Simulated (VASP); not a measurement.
Write the native input for VASP 6.6.1 that does the following.

```
Task                   : single point
Functional             : PBE
Dispersion             : D3(BJ)
Potentials or basis    : VASP PAW PBE potentials, release 64 (Pt, Te)
Cutoff                 : 520 eV
k mesh                 : 9 × 9 × 1
Occupations            : gaussian, width 0.02 eV
Spin                   : no spin polarisation
Dipole correction      : yes
Further INCAR settings : ALGO = Fast; EDIFF = 1e-06; NBANDS = 18
```

The structure of Te2Pt lies in POSCAR:

```
Te2Pt
1.0
    3.9733046888      0.0000000000      0.0000000000
   -1.9866523444      3.4409827975      0.0000000000
    0.0000000000      0.0000000000     32.0000000000
Pt Te
1 2
Direct
    0.0000000000      0.0000000000      0.5000000000
    0.3333333333      0.6666666667      0.5440119380
    0.6666666667      0.3333333333      0.4559880620
```

The cell was built by a generator and needn't be a form met in nature.

These files were run (other wordings do the same):

INCAR

```
SYSTEM = Te2Pt
PREC = Accurate
ENCUT = 520
EDIFF = 1E-6
ISMEAR = 0
SIGMA = 0.02
LREAL = .FALSE.
LASPH = .TRUE.
NELM = 80
ALGO = Fast
ISIF = 2
LWAVE = .FALSE.
LCHARG = .TRUE.
LDIPOL = .TRUE.
IDIPOL = 3
DIPOL = 0.5 0.5 0.500
GGA = PE
IVDW = 12
LELF = .TRUE.
LVHAR = .TRUE.
LVACPOTAV = .TRUE.
NBANDS = 18
```

KPOINTS

```
regular mesh
0
G
  9 9 1
  0 0 0
```

Potentials or basis: VASP PAW PBE potentials, release 64 (Pt, Te).

The run is started by

```console
$ cat potpaw_PBE.64/Pt/POTCAR potpaw_PBE.64/Te/POTCAR > POTCAR
$ mpirun -np 1 vasp_std > vasp.out
```

Results of the run:

```json
{"Largest force": "0.021 eV/Å", "Band gap on the k mesh": "0.67 eV, indirect (least direct gap 1.15 eV)", "Dispersion energy per atom": "-0.346 eV", "Ionisation potential of the upper face": "4.67 eV"}
```

Caveat: spin-orbit coupling is left out, which moves the levels of the heavy elements.

It took 2.6 min on 1 thread of Intel(R) Xeon(R) Platinum 8488C (Sapphire Rapids) (shared host), peak memory 0.52 GiB.
